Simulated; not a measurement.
**LaN: forces and stress**

Structure: LaN in a typed cell, space group P4/nmm, 4 atoms, 18.72 Å³ an atom.

Lattice vectors (Å):
```
 0.0000  5.3100  5.3100
 2.6550  0.0000  2.6550
 2.6550  0.0000 -2.6550
```

```
atom       x       y  z (fractional)
 La1  0.9951  0.0049          0.9951
  N2  0.5169  0.4831          0.5169
 La3  0.5049  0.9951          0.0049
  N4  0.9831  0.5169          0.4831
```

DFT with all electrons, LAPW (development build of 0.2); PBE, scalar-relativistic with Dirac core shells (La 2p 3d 3p), point nuclei, basis target 0.025 meV an atom. Sampling: 4×8×8 Γ-centred k-points, Fermi–Dirac smearing of 0.1 eV. No spin polarisation. A denser mesh would move the values somewhat. Atoms are numbered as listed.

Q: What forces and stress does this run give?

A: 
Forces in eV/Å:
```
La1  0.000  0.007  0.000
N2   0.000 -0.062  0.000
La3  0.000 -0.007  0.000
N4   0.000  0.062  0.000
```

Pressure 0.09 GPa; stress xx yy zz yz xz xy (GPa, compression positive): -0.20 0.66 -0.20 0.00 0.00 0.00.

The PBE single point behind this (4 atoms in its input) took 68 s (wall time) on one thread (processor not recorded). Command: `dft run in.yaml --backend cpu --pin off --plain --threads 1 --events-out e.ndjson --runs-dir o`. The host was shared with other jobs, which can slow a run.
